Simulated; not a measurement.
Molecular dynamics on a 2×2×2 supercell (24 atoms) of CdBr2 (fluorite), relaxed with r2SCAN. Forces come from PBE: constant energy and volume (NVE), velocities drawn at 1700 K, steps of 1 fs. Computed, non-magnetic; the trajectory is short and the cell small, so nothing here is a converged average. The structure comes from a prototype and may be hypothetical.

```yaml
crystal:
  lattice:
    - [0.0, 6.9408588525, 6.9408588525]
    - [6.9408588525, 0.0, 6.9408588525]
    - [6.9408588525, 6.9408588525, 0.0]
  atoms:
    - { symbol: Cd, position: [0.0, 0.0, 0.0] }
    - { symbol: Br, position: [0.125, 0.125, 0.125] }
    - { symbol: Br, position: [0.375, 0.375, 0.375] }
    - { symbol: Cd, position: [0.0, 0.0, 0.5] }
    - { symbol: Br, position: [0.125, 0.125, 0.625] }
    - { symbol: Br, position: [0.375, 0.375, 0.875] }
    - { symbol: Cd, position: [0.0, 0.5, 0.0] }
    - { symbol: Br, position: [0.125, 0.625, 0.125] }
    - { symbol: Br, position: [0.375, 0.875, 0.375] }
    - { symbol: Cd, position: [0.0, 0.5, 0.5] }
    - { symbol: Br, position: [0.125, 0.625, 0.625] }
    - { symbol: Br, position: [0.375, 0.875, 0.875] }
    - { symbol: Cd, position: [0.5, 0.0, 0.0] }
    - { symbol: Br, position: [0.625, 0.125, 0.125] }
    - { symbol: Br, position: [0.875, 0.375, 0.375] }
    - { symbol: Cd, position: [0.5, 0.0, 0.5] }
    - { symbol: Br, position: [0.625, 0.125, 0.625] }
    - { symbol: Br, position: [0.875, 0.375, 0.875] }
    - { symbol: Cd, position: [0.5, 0.5, 0.0] }
    - { symbol: Br, position: [0.625, 0.625, 0.125] }
    - { symbol: Br, position: [0.875, 0.875, 0.375] }
    - { symbol: Cd, position: [0.5, 0.5, 0.5] }
    - { symbol: Br, position: [0.625, 0.625, 0.625] }
    - { symbol: Br, position: [0.875, 0.875, 0.875] }
kpoints:
  mp_grid: { grid: [2, 2, 2] }
hamiltonian:
  xc: pbe
scf:
  occupations: { method: fermi_dirac, width: 0.146 }
md:
  ensemble: nve
  temperature: 1700
  timestep: 1.0
  n_steps: 30
  initial_velocities: maxwell_boltzmann
  seed: 5140
```

Command: `dft run input.yaml --threads 4 --pin off --max-ram 3686MiB --backend cpu --events-out ev --progress --plain --runs-dir out`.

Question: It ran on 4 threads of Arm Neoverse V2, with other jobs on the host, load about 0.3 per core. About how long did it take, and how much host memory at the peak?

Answer: About 4.2 min, with a peak of 2.9 GiB.

Question: How do temperature and energy develop?

Answer: The temperature goes from 1700 K to 1202 K in 30 fs. The conserved energy stays within 0.01 meV an atom. By the last step the atoms have moved 0.19 Å in the root mean square, the drift of the whole cell taken out, 0.40 Å at most.

| step | t (fs) | T (K) | free energy F from step 0 (meV/atom) | kinetic energy (meV/atom) | largest force (eV/Å) |
| --- | --- | --- | --- | --- | --- |
| 0 | 0 | 1700 | 0.0 | 210.6 | 0.00 |
| 1 | 1 | 1700 | 0.1 | 210.5 | 0.04 |
| 2 | 2 | 1698 | 0.2 | 210.3 | 0.09 |
| 3 | 3 | 1696 | 0.5 | 210.0 | 0.13 |
| 4 | 4 | 1692 | 1.0 | 209.6 | 0.18 |
| 5 | 5 | 1688 | 1.5 | 209.1 | 0.22 |
| 6 | 6 | 1682 | 2.2 | 208.4 | 0.26 |
| 7 | 7 | 1676 | 3.0 | 207.6 | 0.30 |
| 8 | 8 | 1668 | 4.0 | 206.6 | 0.35 |
| 9 | 9 | 1659 | 5.0 | 205.6 | 0.39 |
| 10 | 10 | 1650 | 6.2 | 204.3 | 0.43 |
| 11 | 11 | 1639 | 7.6 | 203.0 | 0.48 |
| 12 | 12 | 1627 | 9.1 | 201.5 | 0.52 |
| 13 | 13 | 1614 | 10.7 | 199.9 | 0.56 |
| 14 | 14 | 1599 | 12.5 | 198.1 | 0.60 |
| 15 | 15 | 1584 | 14.4 | 196.2 | 0.68 |
| 16 | 16 | 1567 | 16.5 | 194.1 | 0.77 |
| 17 | 17 | 1549 | 18.7 | 191.9 | 0.86 |
| 18 | 18 | 1530 | 21.1 | 189.5 | 0.96 |
| 19 | 19 | 1510 | 23.6 | 187.0 | 1.06 |
| 20 | 20 | 1488 | 26.3 | 184.3 | 1.18 |
| 21 | 21 | 1465 | 29.1 | 181.5 | 1.31 |
| 22 | 22 | 1440 | 32.1 | 178.4 | 1.44 |
| 23 | 23 | 1415 | 35.3 | 175.3 | 1.59 |
| 24 | 24 | 1388 | 38.6 | 171.9 | 1.74 |
| 25 | 25 | 1360 | 42.1 | 168.5 | 1.90 |
| 26 | 26 | 1331 | 45.8 | 164.8 | 2.08 |
| 27 | 27 | 1300 | 49.5 | 161.1 | 2.26 |
| 28 | 28 | 1269 | 53.4 | 157.1 | 2.46 |
| 29 | 29 | 1236 | 57.5 | 153.1 | 2.66 |
| 30 | 30 | 1202 | 61.6 | 149.0 | 2.87 |

Positions (Å) and forces (eV/Å) at step 30:
```
Cd   0.038  -0.016  -0.089    -0.086   0.015   0.186
Br   1.668   1.517   1.713    -0.460   1.129  -0.112
Br   5.073   4.986   5.293     1.287   1.988  -1.614
Cd   3.609   3.468  -0.051    -0.235   0.069   0.051
Br   5.278   5.282   1.734    -0.252  -0.776  -0.036
Br   8.669   8.521   5.174     0.365   0.961  -0.022
Cd   3.460   0.140   3.352    -0.538  -0.585   0.581
Br   5.370   1.755   5.212    -0.340  -0.660   0.317
Br   8.687   5.331   8.815    -0.035  -0.732  -0.306
Cd   6.924   3.425   3.557     0.488   0.145  -0.315
Br   8.678   5.317   5.226    -0.649  -0.425   0.158
Br  12.042   8.536   8.878     0.238   0.547  -0.341
Cd  -0.125   3.405   3.449     0.099  -0.004  -0.064
Br   1.652   5.425   5.222    -0.048  -0.494  -0.157
Br   4.998   8.462   8.714     0.690   1.045  -0.413
Cd   3.477   6.871   3.442    -0.212   0.164   0.069
Br   5.274   8.798   5.290     0.108  -0.744   0.375
Br   8.559  12.205   8.600     0.472  -0.790   0.282
Cd   3.749   3.619   6.715    -1.713  -1.415   1.764
Br   5.197   5.255   8.761     0.312  -0.667  -0.490
Br   8.619   8.757  12.179     0.711   0.414  -0.039
Cd   7.062   6.948   7.046     0.181   0.084   0.065
Br   8.744   8.716   8.710    -0.634   0.317  -0.220
Br  11.943  12.055  12.015     0.251   0.414   0.281
```
